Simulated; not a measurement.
# InGaP2: levels of theory

The task, for InGaP2: compare levels of theory; the runs are relaxing the atoms and single point.

Method: DFT PBEsol, scalar-relativistic, plane waves, PAW, and further levels as typed in the inputs.

## Step 1: The starting structure

The structure is tetragonal, space group P-4m2 (No. 115). The conventional cell has a = 3.997 Å, b = 3.997 Å, c = 5.653 Å, α = 90.00°, β = 90.00°, γ = 90.00°. Ga (site symmetry -4m2) is surrounded by 4 P at 2.45 Å. Around P (site symmetry 2mm) lie 2 Ga at 2.45 Å and 2 In at 2.45 Å. In (site symmetry -4m2) is surrounded by 4 P at 2.45 Å.

Structure file:

```cif
data_structure
_symmetry_space_group_name_H-M 'P-4m2'
_symmetry_Int_Tables_number 115
_cell_length_a 3.9973
_cell_length_b 3.9973
_cell_length_c 5.6530
_cell_angle_alpha 90.000
_cell_angle_beta 90.000
_cell_angle_gamma 90.000
_cell_volume 90.32
loop_
_atom_site_label
_atom_site_type_symbol
_atom_site_symmetry_multiplicity
_atom_site_Wyckoff_symbol
_atom_site_fract_x
_atom_site_fract_y
_atom_site_fract_z
_atom_site_occupancy
Ga1 Ga 1 a 0.00000 0.00000 0.00000 1
P1 P 2 g 0.50000 0.00000 0.25000 1
In1 In 1 c 0.50000 0.50000 0.50000 1
```

## Step 2: Relaxing the atoms: InGaP2, no spin

input.yaml reads:

```yaml
crystal:
  lattice:
    - [3.997274634, 0.0, 0.0]
    - [0.0, 3.997274634, 0.0]
    - [0.0, 0.0, 5.653]
  atoms:
    - { symbol: Ga, position: [0.0, 0.0, 0.0] }
    - { symbol: P, position: [0.5, 0.0, 0.25] }
    - { symbol: In, position: [0.5, 0.5, 0.5] }
    - { symbol: P, position: [0.0, 0.5, 0.75] }
scf:
  occupations: { method: fixed }
  n_extra_bands: 4
output:
  forces: true
  stress: true
  write_density: true
  write_potential: true
  elf: true
  volumetric_format: npy
kpoints:
  mp_grid: { grid: [8, 8, 6] }
hamiltonian:
  xc: pbesol
relax:
  f_tol: 0.005
  max_steps: 120
```

Run with:

```
dft run input.yaml --threads 4 --pin off --max-ram 11264MiB --backend cpu --events-out ev --progress --plain --runs-dir out
```

Output, shortened:

```text
Warning: output.stress: scf.convergence.dr2_threshold = 2.5e-8 eV (the default of a walk held to its f_tol) is looser than the 4e-10 eV advised for a printed stress (1e-10 eV for each atom of the cell: 4). What an SCF threshold leaves in a stress goes as its square root, and in the free [...]
Warning: RAYON_NUM_THREADS=4 ignored (pool sized by the plan → 4); use --threads N
scf.n_extra_bands = 4 over 18 filled bands (N_el = 36.0): the run solves 22 bands
[...]
Pseudopotentials: kind: paw
Pseudopotential: Ga, paw, valence charge 13, recommended cutoff 420 eV (normal), Ga.paw
Pseudopotential: P, paw, valence charge 5, recommended cutoff 420 eV (normal), P.paw
Pseudopotential: In, paw, valence charge 13, recommended cutoff 420 eV (normal), In.paw
Functional definition: PBEsol
[...]
Crystal: 4 atoms, lattice volume = 90.325 Å³
Basis set: ecut = 420 eV, 1787 PW (Γ), exchange–correlation on 54×54×80 points (8 copies of the dense FFT grid, shifted against one another)
Bands: 22, of which v1, the nominal top of the filled ones, is band 18 counted from 1 (17 counted from 0)
Symmetry: 8 space group operations
Space group: P-4m2 (ITA 115), of the structure as read, at distance tolerance 4.5e-5 Å
k-points: 60 of 384 (time reversal used)
[...]
SCF iter   1: F=—  HF=-10749.651324 eV  |F-HF|=—  |Δ(HF+E_count)|=         —  Δρ=5.07e-3  dr2=3.67e-2  ethr=1.77e-3  ⟨swp⟩=5.2  Hψ=5808  notcnv=0  defer=108
[...]
relax step   1: F+E_penalty+E_count = -10749.63735324 eV  Δ(F+E_penalty+E_count) = +0.000e0 eV  max|allowed force component| = 1.574e0 eV/Å  Δτ_max = 0.0000 Å  (7 SCF iters, dr2 threshold 6.25e-7 eV, accepted)
[...]
relax step   3: F+E_penalty+E_count = -10749.82560547 eV  Δ(F+E_penalty+E_count) = -1.944e-3 eV  max|allowed force component| = 1.587e-3 eV/Å  Δτ_max = 0.0121 Å  (3 SCF iters, dr2 threshold 1.58e-6 eV, accepted)
[...]
relax step   4: F+E_penalty+E_count = -10749.82560632 eV  Δ(F+E_penalty+E_count) = -8.477e-7 eV  max|allowed force component| = 1.572e-3 eV/Å  Δτ_max = 0.0000 Å  (4 SCF iters, accepted)
NSCF: frozen V_eff on 60 k-points
[...]
SCF converged after 4 iterations
Free energy (F): -10749.825606 eV
[...]
E sigma→0 (E₀):  -10749.825606 eV
Fermi energy:    7.053595 eV
[...]
--- Forces (eV/Å), atoms counted from 1 ---
  atom   1  Ga     0.00000000    -0.00000000    -0.00000000
  atom   2  P     -0.00000000     0.00000000     0.00157239
  atom   3  In     0.00000000    -0.00000000    -0.00000000
  atom   4  P     -0.00000000     0.00000000    -0.00157239
[...]
--- Stress (GPa, compression-positive) ---
        0.052396       0.000000       0.000000
        0.000000       0.052396      -0.000000
        0.000000      -0.000000       0.528493
  P = ⅓ Tr σ = 0.2111 GPa (2.111 kbar)
--- Band table (eV; the first three rows and the last of 60) ---
[... band rows left out ...]
[...]
--- Relaxed structure (4 steps of the walk, 4 accepted, 0 SCFs on fresh bases) ---
  F+E_penalty+E_count = -10749.82560632 eV   max|allowed force component| = 1.572e-3 eV/Å
  atoms:
    - { symbol: Ga, position: [4.516975910299771e-34, 1.547817078596055e-33, 1.7034582915153335e-34] }
    - { symbol: P, position: [0.49999999999999994, -1.7284961150080457e-33, 0.2287716601104051] }
    - { symbol: In, position: [0.49999999999999994, 0.49999999999999994, 0.5] }
    - { symbol: P, position: [-8.332614092856369e-19, 0.49999999999999994, 0.771228339889595] }
```

Wall time 17 s (4 threads of Intel Xeon Platinum 8259CL at 2.50GHz (Skylake/Cascade Lake), shared host); peak memory 0.54 GiB.

Relaxation path:

```
step  E - E(step 1) (eV/cell)  largest force component (eV/Å)
   1                   0.0000                          1.5743
   2                  -0.1863                          0.1588
   3                  -0.1883                          0.0016
   4                  -0.1883                          0.0016
```

Step 1 is the start.

Density in a lattice plane of the grid's cell (edges 4.00 and 5.65 Å, at 0.000 of the third edge), which holds Ga and P.

Ten even steps from '0' (0.02 e/Å³) to '9' (52.34 e/Å³):
```
4200000000000002
0000000000000000
0000000000000000
0000000000000000
0000000000000000
0000000000000000
0000000000000000
0000000000000000
0000000000000000
0000000000000000
0000000000000000
0000000000000000
0000000000000000
0000000000000000
0000000000000000
0000000000000000
0000000000000000
0000000000000000
4200000000000002
9510000000000015
```
Columns run along the first of these edges and rows up along the second, over one cell in 16 and 20 even steps from the bottom left corner. Atoms in the plane (fractional): Ga at (0.00, 0.00), P at (0.50, 0.23).

ELF in the same plane.

Values, 12 rows by 8 columns:
```
0.07 0.20 0.23 0.21 0.18 0.21 0.23 0.20
0.24 0.23 0.19 0.06 0.03 0.06 0.19 0.23
0.22 0.18 0.08 0.02 0.02 0.02 0.08 0.18
0.07 0.05 0.03 0.02 0.03 0.02 0.03 0.05
0.02 0.02 0.03 0.07 0.10 0.07 0.03 0.02
0.01 0.03 0.12 0.33 0.44 0.33 0.12 0.03
0.02 0.09 0.39 0.68 0.78 0.68 0.39 0.09
0.07 0.24 0.61 0.68 0.54 0.68 0.61 0.24
0.22 0.47 0.78 0.35 0.02 0.35 0.78 0.47
0.24 0.38 0.86 0.73 0.08 0.73 0.86 0.38
0.07 0.20 0.60 0.86 0.77 0.86 0.60 0.20
0.47 0.09 0.30 0.60 0.61 0.60 0.30 0.09
```
Columns run along the first of these edges and rows up along the second, over one cell in 8 and 12 even steps from the bottom left corner. Atoms in the plane (fractional): Ga at (0.00, 0.00), P at (0.50, 0.23).

Both are smooth fields of the valence electrons: close to the nuclei they are not physical.

The highest ELF values outside the cores: 0.90 on the P–Ga line, 1.0 Å from P; 0.90 in the shell around P, 0.8 Å from P.

## Step 3: Single point: LDA

It takes the final geometry of step 2.

input.yaml reads:

```yaml
crystal:
  lattice:
    - [3.997274634, 0.0, 0.0]
    - [0.0, 3.997274634, 0.0]
    - [0.0, 0.0, 5.653]
  atoms:
    - { symbol: Ga, position: [0.0, 0.0, 0.0] }
    - { symbol: P, position: [0.5, 0.0, 0.2287716601] }
    - { symbol: In, position: [0.5, 0.5, 0.5] }
    - { symbol: P, position: [0.0, 0.5, 0.7712283399] }
scf:
  occupations: { method: fixed }
  n_extra_bands: 8
output:
  eigenvalues: true
kpoints:
  mp_grid: { grid: [8, 8, 6] }
hamiltonian:
  xc: lda
```

Run with:

```
dft run input.yaml --threads 4 --pin off --max-ram 11264MiB --backend cpu --events-out ev --progress --plain --runs-dir out
```

Output, shortened:

```text
Warning: RAYON_NUM_THREADS=4 ignored (pool sized by the plan → 4); use --threads N
scf.n_extra_bands = 8 over 18 filled bands (N_el = 36.0): the run solves 26 bands
[...]
Pseudopotentials: kind: paw
Pseudopotential: Ga, paw, valence charge 13, recommended cutoff 420 eV (normal), Ga.paw
Pseudopotential: P, paw, valence charge 5, recommended cutoff 420 eV (normal), P.paw
Pseudopotential: In, paw, valence charge 13, recommended cutoff 420 eV (normal), In.paw
Functional definition: SPW92
[...]
Crystal: 4 atoms, lattice volume = 90.325 Å³
Basis set: ecut = 420 eV, 1787 PW (Γ)
Bands: 26, of which v1, the nominal top of the filled ones, is band 18 counted from 1 (17 counted from 0)
Symmetry: 8 space group operations
Space group: P-4m2 (ITA 115), of the structure as read, at distance tolerance 4.5e-5 Å
k-points: 60 of 384 (time reversal used)
[...]
SCF iter   1: F=—  HF=-10617.227830 eV  |F-HF|=—  |Δ(HF+E_count)|=         —  Δρ=7.49e-3  dr2=5.05e-2  ethr=1.77e-3  ⟨swp⟩=5.2  Hψ=6518  notcnv=0  defer=343
[...]
SCF iter   7: F=-10617.209229 eV  HF=-10617.209229 eV  |F-HF|=1.67e-8  |Δ(HF+E_count)|=   1.08e-7  Δρ=5.65e-6  dr2=3.70e-8  ethr=2.78e-10  ⟨swp⟩=11.1  Hψ=7948  notcnv=0
[...]
SCF converged after 7 iterations
Free energy (F): -10617.209229 eV
[...]
E sigma→0 (E₀):  -10617.209229 eV
Fermi energy:    6.900842 eV
[...]
--- Band table (eV; the first three rows and the last of 60) ---
  k-point 0: bands = ["-7.9367", "-7.8588", "-7.8588", "-7.8182", "-7.7740", "-7.4071", "-7.2437", "-7.2437", "-7.1682", "-7.1256", "-5.1934", "-2.4515", "0.5151", "4.2451", "4.2451", "6.7316", "6.9008", "6.9008", "7.7023", "8.4892", "8.7982", "10.7737", "10.7737", "10.7875", "15.1192", "16.1304"]
[...]
```

It took 3.7 s on 4 threads of Intel Xeon Platinum 8259CL at 2.50GHz (Skylake/Cascade Lake), shared host; peak memory 0.48 GiB.

## Step 4: Single point: PBE

It takes the final geometry of step 2.

input.yaml: that of step 3 with these lines changed.

```diff
@@ -18,2 +18,2 @@
 hamiltonian:
-  xc: lda
+  xc: pbe
```

Run with:

```
dft run input.yaml --threads 4 --pin off --max-ram 11264MiB --backend cpu --events-out ev --progress --plain --runs-dir out
```

Output, shortened:

```text
Warning: RAYON_NUM_THREADS=4 ignored (pool sized by the plan → 4); use --threads N
scf.n_extra_bands = 8 over 18 filled bands (N_el = 36.0): the run solves 26 bands
[...]
Pseudopotentials: kind: paw
Pseudopotential: Ga, paw, valence charge 13, recommended cutoff 420 eV (normal), Ga.paw
Pseudopotential: P, paw, valence charge 5, recommended cutoff 420 eV (normal), P.paw
Pseudopotential: In, paw, valence charge 13, recommended cutoff 420 eV (normal), In.paw
Functional definition: PBE
[...]
Crystal: 4 atoms, lattice volume = 90.325 Å³
Basis set: ecut = 420 eV, 1787 PW (Γ)
Bands: 26, of which v1, the nominal top of the filled ones, is band 18 counted from 1 (17 counted from 0)
Symmetry: 8 space group operations
Space group: P-4m2 (ITA 115), of the structure as read, at distance tolerance 4.5e-5 Å
k-points: 60 of 384 (time reversal used)
[...]
SCF iter   1: F=—  HF=-10893.433495 eV  |F-HF|=—  |Δ(HF+E_count)|=         —  Δρ=1.59e-3  dr2=4.14e-3  ethr=1.77e-3  ⟨swp⟩=5.1  Hψ=6266  notcnv=0  defer=348
[...]
SCF iter   7: F=-10893.429314 eV  HF=-10893.429314 eV  |F-HF|=1.15e-8  |Δ(HF+E_count)|=   3.96e-7  Δρ=3.25e-6  dr2=8.42e-9  ethr=2.78e-10  ⟨swp⟩=10.5  Hψ=8318  notcnv=0
[...]
SCF converged after 7 iterations
Free energy (F): -10893.429314 eV
[...]
E sigma→0 (E₀):  -10893.429314 eV
Fermi energy:    7.151183 eV
[...]
--- Band table (eV; the first three rows and the last of 60) ---
  k-point 0: bands = ["-7.5415", "-7.4585", "-7.4585", "-7.4175", "-7.3696", "-7.1665", "-7.0050", "-7.0050", "-6.9302", "-6.8939", "-4.9098", "-2.2074", "0.8775", "4.5260", "4.5260", "6.9970", "7.1512", "7.1512", "8.1642", "8.8812", "9.2087", "11.1386", "11.1386", "11.1543", "15.6636", "16.4554"]
[...]
```

Wall time 4.2 s (4 threads of Intel Xeon Platinum 8259CL at 2.50GHz (Skylake/Cascade Lake), shared host); peak memory 0.44 GiB.

[end of part 1 of 2]
